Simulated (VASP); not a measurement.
# AgCl (Fm-3m) in VASP: a series of runs

AgCl is run at these levels: LDA; tasks: single point.

Program: VASP 6.6.1. These are calculated values, not measurements. Logs are shortened: lines on timing, memory, paths and dates and some standing lists are left out, and cuts for length are marked.

**Measured values to compare with.**

A printed reference work, data compilation reports, for a bulk crystal of AgCl: band gap 3.249 eV (indirect).

The runs below are set against these values where they give the same quantity.

## Step 1: The cell of the first run

Symmetry: Fm-3m, No. 225, cubic system. The conventional cell has a = 5.546 Å, b = 5.546 Å, c = 5.546 Å, α = 90.00°, β = 90.00°, γ = 90.00°. Ag (site symmetry m-3m) has 6 Cl at 2.77 Å within 3.7 Å. Within 3.7 Å of Cl (site symmetry m-3m) lie 6 Ag at 2.77 Å.

## Step 2: Single point, LDA

INCAR reads:

```
PREC     = Accurate       # precision mode
ENCUT    = 500            # plane-wave cutoff, eV
EDIFF    = 1E-6           # SCF threshold, eV
ISMEAR   = 0              # smearing method
SIGMA    = 0.1            # smearing width, eV
LREAL    = False          # projectors in reciprocal space
LASPH    = True           # aspherical terms in the spheres
NELM     = 120            # most SCF steps
ALGO     = Normal         # electronic algorithm
ISIF     = 2              # what is computed and relaxed
LWAVE    = False          # write WAVECAR
LCHARG   = True           # write CHGCAR
GGA      = CA             # functional
LELF     = True           # ELF
LVHAR    = True         
NBANDS   = 16             # bands
GGA_COMPAT= False
```

KPOINTS reads:

```
Automatic mesh
0
Gamma
  6 6 6
```

POSCAR reads:

```
AgCl
1.0
    0.0000000000      2.7731500000      2.7731500000
    2.7731500000      0.0000000000      2.7731500000
    2.7731500000      2.7731500000      0.0000000000
Ag Cl
1 1
Direct
    0.5000000000      0.5000000000      0.5000000000
    0.0000000000      0.0000000000      0.0000000000
```

Potentials or basis: VASP PAW LDA potentials, release 64 (Ag, Cl).

The run is started by

```bash
$ cat potpaw_LDA.64/Ag/POTCAR potpaw_LDA.64/Cl/POTCAR > POTCAR
$ mpirun -np 1 vasp_std > vasp.out
```

OUTCAR:

```text
PREC = Accurate
   ENCUT = 500
   EDIFF = 1E-6
   ISMEAR = 0
   LREAL = False
   LASPH = True
   NELM = 120
   ISIF = 2
   GGA = CA

 ion  position               nearest neighbor table
   1  0.500  0.500  0.500-   2 2.77   2 2.77   2 2.77   2 2.77   2 2.77   2 2.77
   2  0.000  0.000  0.000-   1 2.77   1 2.77   1 2.77   1 2.77   1 2.77   1 2.77

  LATTYP: Found a face centered cubic cell.
 ALAT       =     5.5463000000

  Lattice vectors:

 A1 = (   0.0000000000,   2.7731500000,   2.7731500000)
 A2 = (   2.7731500000,   0.0000000000,   2.7731500000)
 A3 = (   2.7731500000,   2.7731500000,   0.0000000000)

Analysis of symmetry for initial positions (statically):
=====================================================================
 Subroutine PRICEL returns:
 Original cell was already a primitive cell.

 Routine SETGRP: Setting up the symmetry group for a
 face centered cubic supercell.

 Subroutine GETGRP returns: Found 48 space group operations
 (whereof 48 operations were pure point group operations)
 out of a pool of 48 trial point group operations.

The static configuration has the point symmetry O_h .

Analysis of symmetry for dynamics (positions and initial velocities):
=====================================================================
 Subroutine PRICEL returns:
 Original cell was already a primitive cell.

 Routine SETGRP: Setting up the symmetry group for a
 face centered cubic supercell.

 Subroutine GETGRP returns: Found 48 space group operations
 (whereof 48 operations were pure point group operations)
 out of a pool of 48 trial point group operations.

The dynamic configuration has the point symmetry O_h .

 Subroutine INISYM returns: Found 48 space group operations
 (whereof 48 operations are pure point group operations),
 and found     1 'primitive' translations

----------------------------------------------------------------------------------------

                                     Primitive cell

  volume of cell :      42.6530

  direct lattice vectors                    reciprocal lattice vectors
     0.000000000  2.773150000  2.773150000    -0.180300380  0.180300380  0.180300380
     2.773150000  0.000000000  2.773150000     0.180300380 -0.180300380  0.180300380
     2.773150000  2.773150000  0.000000000     0.180300380  0.180300380 -0.180300380

  length of vectors
     3.921826340  3.921826340  3.921826340     0.312289420  0.312289420  0.312289420

  position of ions in fractional coordinates (direct lattice)
     0.500000000  0.500000000  0.500000000
     0.000000000  0.000000000  0.000000000

  ion indices of the primitive-cell ions
   primitive index   ion index
                 1           1
                 2           2

----------------------------------------------------------------------------------------

 KPOINTS: Automatic mesh

Automatic generation of k-mesh.
 Grid dimensions read from file:
 generate k-points for:    6    6    6

 Generating k-lattice:

  Cartesian coordinates                     Fractional coordinates (reciprocal lattice)
    -0.030050063  0.030050063  0.030050063     0.166666667  0.000000000  0.000000000
     0.030050063 -0.030050063  0.030050063     0.000000000  0.166666667  0.000000000
     0.030050063  0.030050063 -0.030050063     0.000000000  0.000000000  0.166666667

  Length of vectors
     0.052048237  0.052048237  0.052048237

  Shift w.r.t. Gamma in fractional coordinates (k-lattice)
     0.000000000  0.000000000  0.000000000

 Subroutine IBZKPT returns following result:
 ===========================================

 Found     16 irreducible k-points:

 Following reciprocal coordinates:
            Coordinates               Weight
  0.000000  0.000000  0.000000      1.000000
  0.166667  0.000000  0.000000      8.000000
  0.333333  0.000000  0.000000      8.000000
  0.500000  0.000000  0.000000      4.000000
  0.166667  0.166667  0.000000      6.000000
  0.333333  0.166667  0.000000     24.000000
[... 8 lines left out ...]
 -0.333333  0.333333  0.166667     24.000000
 -0.333333  0.500000  0.166667     12.000000
   k-points           NKPTS =     16   k-points in BZ     NKDIM =     16   number of bands    NBANDS=     16
   number of dos      NEDOS =    301   number of ions     NIONS =      2
   total plane-waves  NPLWV =  27000
   dimension x,y,z NGX =    30 NGY =   30 NGZ =   30
   dimension x,y,z NGXF=    60 NGYF=   60 NGZF=   60
   ions per type =               1   1
   NGX,Y,Z   is equivalent  to a cutoff of  12.72, 12.72, 12.72 a.u.
   NGXF,Y,Z  is equivalent  to a cutoff of  25.43, 25.43, 25.43 a.u.
 SYSTEM =  unknown system
   PREC   = accura    normal or accurate (medium, high low for compatibility)
   ISTART =      0    job   : 0-new  1-cont  2-samecut
   ICHARG =      2    charge: 1-file 2-atom 10-const
   ISPIN  =      1    spin polarized calculation?
   LNONCOLLINEAR =      F non collinear calculations
   LSORBIT =      F    spin-orbit coupling
   LASPH  =      T    aspherical Exc in radial PAW
   ENCUT  =  500.0 eV  36.75 Ry    6.06 a.u.   7.15  7.15  7.15*2*pi/ulx,y,z
   NELM   =    120;   NELMIN=  2; NELMDL= -5     # of ELM steps
   EDIFF  = 0.1E-05   stopping-criterion for ELM
   LREAL  =      F    real-space projection
   EDIFFG = 0.1E-04   stopping-criterion for IOM
   NSW    =      0    number of steps for IOM
   IBRION =     -1    ionic relax: 0-MD 1-quasi-New 2-CG
   NFREE  =      0    steps in history (QN), initial steepest desc. (CG)
   ISIF   =      2    stress and relaxation
   ISYM   =      2    0-nonsym 1-usesym 2-fastsym
   POTIM  = 0.5000    time-step for ionic-motion
   TEBEG  =    0.0;   TEEND  =   0.0 temperature during run
   PSTRESS=    0.0 pullay stress
   NELECT =      18.0000    total number of electrons
   NUPDOWN=      -1.0000    fix difference up-down
   EMIN   =  10.00;   EMAX   =-10.00  energy-range for DOS
   EFERMI =   0.00;   METHOD = LEGACY
   ISMEAR =     0;   SIGMA  =   0.10  broadening in eV -4-tet -1-fermi 0-gaus
   EFERMI_NEDOS =   21; number of points for ismear=-14 and -15
   IALGO  =     38    algorithm
   IMIX   =      4    mixing-type and parameters
     AMIX     =   0.40;   BMIX     =  1.00
     AMIX_MAG =   1.60;   BMIX_MAG =  1.00
  volume/ion in A,a.u.               =      21.33       143.92
  Fermi-wavevector in a.u.,A,eV,Ry     =   1.227955  2.320498 20.515850  1.507872
  Thomas-Fermi vector in A             =   2.362898
   LORBIT       =      0    0 simple, 1 ext, 2 COOP (PROOUT), +10 PAW based schemes
   GGA     = CA    functional components
   LHFCALC =     F    Hartree Fock is set to
   AEXX    =    0.0000 exact exchange contribution
   IVDW    =     0    specifies the selected vdW correction
   LEPSILON=     F    determine dielectric tensor
   LRPA    =     F    only Hartree local field effects (RPA)
 non-spin polarized calculation
 Gauss-broadening in eV      SIGMA  =   0.10
  energy-cutoff  :      500.00
  volume of cell :       42.65
 maximum number of plane-waves:      1106
 NGX is ok and might be reduce to    30

 number of electron      18.0000005 magnetization

 Free energy of the ion-electron system (eV)
  ---------------------------------------------------
  ext. energy  EPLUGINS =         0.00000000
  ---------------------------------------------------
  free energy    TOTEN  =        -6.71137574 eV

  energy without entropy =       -6.71137569  energy(sigma->0) =       -6.71137571

 E-fermi :   3.9150     XC(G=0): -10.4397

 val. band max:        3.5784766908   @ k =   0.5000   0.0000   0.0000
 cond. band min:       4.2199930870   @ k =   0.0000   0.0000   0.0000
 fundamental gap:      0.6415163962
 Fermi energy:         3.9150275387

 k-point     1 :       0.0000    0.0000    0.0000
  band No.  band energies     occupation
      1     -11.4681      2.00000
      2       1.0570      2.00000
      3       1.0570      2.00000
      4       1.0570      2.00000
      5       1.0953      2.00000
      6       1.0953      2.00000
[... 8 lines left out ...]
     15      16.5760      0.00000
     16      16.5760      0.00000

 k-point     2 :       0.1667    0.0000    0.0000
  band No.  band energies     occupation
      1     -11.3600      2.00000
      2       0.0277      2.00000
      3       0.2313      2.00000
      4       0.2313      2.00000
      5       1.1506      2.00000
      6       1.1506      2.00000
[... 8 lines left out ...]
     15      15.4246      0.00000
     16      15.9419      0.00000

 k-point     3 :       0.3333    0.0000    0.0000
  band No.  band energies     occupation
      1     -11.1287      2.00000
      2      -1.2480      2.00000
      3      -0.4038      2.00000
      4      -0.4038      2.00000
      5       1.3385      2.00000
      6       1.3385      2.00000
[... 8 lines left out ...]
     15      16.3181      0.00000
     16      16.3181      0.00000

 k-point     4 :       0.5000    0.0000    0.0000
  band No.  band energies     occupation
      1     -11.0044      2.00000
      2      -1.7571      2.00000
      3      -0.6267      2.00000
      4      -0.6267      2.00000
      5       1.4368      2.00000
      6       1.4368      2.00000
[... 8 lines left out ...]
     15      17.2501      0.00000
     16      17.2501      0.00000
[... 172 lines left out ...]
 k-point    14 :       0.5000    0.3333    0.1667
  band No.  band energies     occupation
      1     -11.0293      2.00000
      2      -1.1562      2.00000
      3      -0.4165      2.00000
      4      -0.1087      2.00000
      5       1.2586      2.00000
      6       1.4385      2.00000
[... 8 lines left out ...]
     15      17.9982      0.00000
     16      19.4979      0.00000

 k-point    15 :      -0.3333    0.3333    0.1667
  band No.  band energies     occupation
      1     -10.9647      2.00000
      2      -1.0584      2.00000
      3      -0.5180      2.00000
      4      -0.4588      2.00000
      5       1.3637      2.00000
      6       1.4432      2.00000
[... 8 lines left out ...]
     15      16.9498      0.00000
     16      18.7284      0.00000

 k-point    16 :      -0.3333    0.5000    0.1667
  band No.  band energies     occupation
      1     -10.9604      2.00000
      2      -0.6624      2.00000
      3      -0.4768      2.00000
      4      -0.1813      2.00000
      5       1.3494      2.00000
      6       1.5462      2.00000
[... 8 lines left out ...]
     15      17.7567      0.00000
     16      18.7333      0.00000

------------------------ aborting loop because EDIFF is reached ----------------------------------------

  FORCE on cell =-STRESS in cart. coord.  units (eV):
  Direction    XX          YY          ZZ          XY          YZ          ZX
  --------------------------------------------------------------------------------------
  -------------------------------------------------------------------------------------
  Total       -1.4805826     -1.4805826     -1.4805826     -0.0000000      0.0000000      0.0000000
  in kB      -55.6151530    -55.6151530    -55.6151530     -0.0000000      0.0000000      0.0000000
  external PRESSURE =     -55.6151530 kB  Pullay stress =       0.0000000 kB

 VOLUME and BASIS-vectors are now :
 -----------------------------------------------------------------------------
  energy-cutoff  :      500.00
  volume of cell :       42.65
      direct lattice vectors                 reciprocal lattice vectors
     0.000000000  2.773150000  2.773150000    -0.180300380  0.180300380  0.180300380
     2.773150000  0.000000000  2.773150000     0.180300380 -0.180300380  0.180300380
     2.773150000  2.773150000  0.000000000     0.180300380  0.180300380 -0.180300380

 POSITION                                       TOTAL-FORCE (eV/Angst)
 -----------------------------------------------------------------------------------
      2.77315      2.77315      2.77315        -0.000000     -0.000000     -0.000000
      0.00000      0.00000      0.00000         0.000000      0.000000      0.000000
 -----------------------------------------------------------------------------------
    total drift:                                0.000000      0.000000      0.000000

  FREE ENERGIE OF THE ION-ELECTRON SYSTEM (eV)
  ---------------------------------------------------
  free  energy   TOTEN  =        -6.7113757399 eV

  energy  without entropy=       -6.7113756897  energy(sigma->0) =       -6.71137571
```

Run time: 11 s. Hardware: 1 thread of Intel Xeon 8259CL, shared host; peak memory 0.12 GiB.

Results:

```
Free energy            : -6.7114 eV
Pressure               : -5.6 GPa
Band gap on the k mesh : 0.64 eV (least direct gap 2.94 eV)
```

Caveat: the cell stands under tension; semilocal functionals underestimate gaps, and a narrow one can read as zero. A hybrid or GW would open this gap; LDA tends to underestimate it.

## Step 3: Single point, LDA

This run uses another cell than the first one, of 19.19 Å³/atom.

INCAR reads:

```
ALGO = Normal
EDIFF = 1E-6
ENCUT = 500
GGA_COMPAT = False
ISIF = 2
ISMEAR = 0
LASPH = True
LCHARG = False
LREAL = False
LWAVE = False
NBANDS = 16
NELM = 120
PREC = Accurate
SIGMA = 0.02
```

KPOINTS reads:

```
k-points
0
Gamma
  8 8 8
```

POSCAR reads:

```
AgCl
1.0
    0.0000000000      2.6773114500      2.6773114500
    2.6773114500      0.0000000000      2.6773114500
    2.6773114500      2.6773114500      0.0000000000
Ag Cl
1 1
Direct
    0.5000000000      0.5000000000      0.5000000000
    0.0000000000      0.0000000000      0.0000000000
```

Potentials or basis: VASP PAW LDA potentials, release 64 (Ag, Cl).

The run is started by

```bash
$ cat potpaw_LDA.64/Ag/POTCAR potpaw_LDA.64/Cl/POTCAR > POTCAR
$ mpirun -np 1 vasp_std > vasp.out
```

Wall time 18 s (1 thread of Intel Xeon 8259CL, shared host); peak memory 0.12 GiB.

The run converged. Its results:

* Free energy: -6.7930 eV
* Pressure: 0.0 GPa
* Band gap on the k mesh: 0.65 eV (least direct gap 3.36 eV)

Levels at points of the mesh, in eV from the valence-band top:
| k point | band 6 | band 7 | band 8 | band 9 | band 10 | band 11 | band 12 | band 13 |
| --- | --- | --- | --- | --- | --- | --- | --- | --- |
| (0.00, 0.00, 0.00) | -2.96 | -2.76 | -2.76 | -2.76 | 0.65 | 10.71 | 10.71 | 10.71 |
| (0.50, 0.00, 0.00) | -2.52 | -2.13 | 0.00 | 0.00 | 3.67 | 6.95 | 7.24 | 7.24 |
| (0.50, 0.50, 0.00) | -2.71 | -2.36 | -2.36 | -2.19 | 1.94 | 7.71 | 8.75 | 11.79 |

Caveat: semilocal functionals underestimate gaps, and a narrow one can read as zero.

## Step 4: Single point, LDA

This run uses another cell than the first one, of 19.19 Å³/atom.

INCAR reads:

```
SYSTEM = AgCl
PREC     = Accurate       ! precision mode
ENCUT    = 500            ! plane-wave cutoff, eV
EDIFF    = 1E-6           ! SCF threshold, eV
ISMEAR   = 0              ! smearing method
SIGMA    = 0.02           ! smearing width, eV
LREAL    = .FALSE.        ! projectors in reciprocal space
LASPH    = .TRUE.         ! aspherical terms in the spheres
NELM     = 120            ! most SCF steps
ALGO     = Normal         ! electronic algorithm
ISIF     = 2              ! what is computed and relaxed
LWAVE    = .FALSE.        ! write WAVECAR
LCHARG   = .TRUE.         ! write CHGCAR
LELF     = .TRUE.         ! ELF
LVHAR    = .TRUE.       
NBANDS   = 16             ! bands
GGA_COMPAT= .FALSE.
```

KPOINTS reads:

```
Automatic mesh
0
G
  10 10 10
  0 0 0
```

POSCAR is that of step 3.

The run is started by

```bash
$ cat potpaw_LDA.64/Ag/POTCAR potpaw_LDA.64/Cl/POTCAR > POTCAR
$ mpirun -np 1 vasp_std > vasp.out
```

Run time: 28 s. Hardware: 1 thread of Intel Xeon 8259CL, shared host; peak memory 0.13 GiB.

It converged, with:

```yaml
Free_energy: -6.7931 eV
Pressure: 0.0 GPa
Band_gap_on_the_k_mesh: 0.65 eV (least direct gap 3.30 eV)
```

Levels at points of the mesh, in eV from the valence-band top:
| k point | band 7 | band 8 | band 9 | band 10 | band 11 | band 12 |
| --- | --- | --- | --- | --- | --- | --- |
| (0.00, 0.00, 0.00) | -2.76 | -2.76 | -2.76 | 0.65 | 10.71 | 10.71 |
| (0.50, 0.00, 0.00) | -2.13 | 0.00 | 0.00 | 3.67 | 6.95 | 7.24 |
| (0.50, 0.50, 0.00) | -2.36 | -2.36 | -2.19 | 1.94 | 7.71 | 8.75 |

Caveat: semilocal functionals underestimate gaps, and a narrow one can read as zero.

## Step 5: Overview

| cell | k mesh | smearing | gap on the mesh (eV) | pressure (GPa) |
| --- | --- | --- | --- | --- |
| a = 3.922 Å, angles 60.0°, 2 atoms | 6 × 6 × 6 | gaussian 0.1 eV | 0.64 | -5.6 |
| a = 3.786 Å, angles 60.0°, 2 atoms | 8 × 8 × 8 | gaussian 0.02 eV | 0.65 | 0.0 |
| a = 3.786 Å, angles 60.0°, 2 atoms | 10 × 10 × 10 | gaussian 0.02 eV | 0.65 | 0.0 |

Alike in all rows: task single point; level LDA; potentials or basis VASP PAW LDA potentials, release 64 (Ag, Cl); no spin polarisation; cutoff (eV) 500.

Caveats: semilocal functionals underestimate gaps, and a narrow one can read as zero; the cell stands under tension (at least some runs).

Absolute energies hang on the potentials; compare differences alone.

## Step 6: Against experiment

Step 3. Against the measured gap of AgCl, 3.249 eV (indirect; a printed reference work, data compilation), the calculated 0.65 eV is off by -2.59 eV. So large a miss can be the level of theory's own, or it may mean another phase, state or a wrong row. Spin-orbit coupling on Ag is left out. The value is that of LDA on a finite k mesh, which can miss the band edges, without temperature or zero-point motion. Semilocal functionals fall short of measured gaps as a rule.

Step 4. Measured gap of AgCl: 3.249 eV (indirect; a printed reference work, data compilation). This calculation gives 0.65 eV (-2.59 eV). So large a miss can be the level of theory's own, or it may mean another phase, state or a wrong row. Spin-orbit coupling on Ag is left out. The value is that of LDA on a finite k mesh, which can miss the band edges, without temperature or zero-point motion. Semilocal functionals fall short of measured gaps as a rule.
